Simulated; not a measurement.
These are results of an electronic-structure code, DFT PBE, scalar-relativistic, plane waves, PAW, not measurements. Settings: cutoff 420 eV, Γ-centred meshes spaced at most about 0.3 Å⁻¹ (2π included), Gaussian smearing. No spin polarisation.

Temperature and zero-point effects are left out.

Compare these two cells of Mg3Te2O, each relaxed at this level.

A.

```cif
data_structure
_symmetry_space_group_name_H-M 'Cmcm'
_symmetry_Int_Tables_number 63
_cell_length_a 13.2065
_cell_length_b 6.7381
_cell_length_c 6.1685
_cell_angle_alpha 90.000
_cell_angle_beta 90.000
_cell_angle_gamma 90.000
_cell_volume 548.92
loop_
_atom_site_label
_atom_site_type_symbol
_atom_site_symmetry_multiplicity
_atom_site_Wyckoff_symbol
_atom_site_fract_x
_atom_site_fract_y
_atom_site_fract_z
_atom_site_occupancy
Mg1 Mg 8 g 0.63303 0.17440 0.75000 1
Mg2 Mg 4 a 0.00000 0.00000 0.50000 1
Te1 Te 8 g 0.84772 0.74515 0.25000 1
O1 O 4 c 0.00000 0.81060 0.75000 1
```

B.

```cif
data_structure
_symmetry_space_group_name_H-M 'P-62m'
_symmetry_Int_Tables_number 189
_cell_length_a 7.2609
_cell_length_b 7.2609
_cell_length_c 6.3875
_cell_angle_alpha 90.000
_cell_angle_beta 90.000
_cell_angle_gamma 120.000
_cell_volume 291.64
loop_
_atom_site_label
_atom_site_type_symbol
_atom_site_symmetry_multiplicity
_atom_site_Wyckoff_symbol
_atom_site_fract_x
_atom_site_fract_y
_atom_site_fract_z
_atom_site_occupancy
Mg1 Mg 3 f 0.73678 0.00000 0.00000 1
Te1 Te 2 c 0.33333 0.66667 0.00000 1
O1 O 1 a 0.00000 0.00000 0.00000 1
```

**Question.** Which form is favoured at zero pressure, and by what margin per atom?

**Answer.** A is lower, by 0.30 eV/atom. A has space group Cmcm (No. 63), 22.9 Å³/atom and a gap of 1.67 eV on its mesh; B has space group P-62m (No. 189), 48.6 Å³/atom and a gap of 1.54 eV. Counting O or Te atoms around Mg (for each partner element, those within 1.25 times its shortest distance or 1.15 times the sum of covalent radii, where it is the nearest in units of that sum or under 1.3; a plus sign parts groups by distance over the sum of covalent radii; a slash parts the counts of unlike sites), A has Mg 5/2+4 and B has Mg 3. In A, around Mg on a site of symmetry m lie 1 O at 1.98 Å, 2 Te at 2.84–2.89 Å and 2 Te at 3.13 Å; Te is surrounded by 2 Mg at 2.84–2.89 Å and 4 Mg at 3.06–3.13 Å; O is surrounded by 4 Mg at 1.98–2.00 Å; 1 more site not described. In B, around Mg lie 1 O at 1.91 Å and 2 Te at 2.71 Å; Te has 3 Mg at 2.71 Å; O has 3 Mg at 1.91 Å. Both come from invented guesses.

Weakly bound directions are ill-defined at this level, which has no dispersion term (P-62m), and this can change margins and order among such cells. These runs have no spin–orbit coupling, which can matter for Te. Kohn–Sham gaps at this level usually fall short of measured ones. The missing spin–orbit coupling can work the other way here. Cells relaxed within their symmetry can be saddle points.
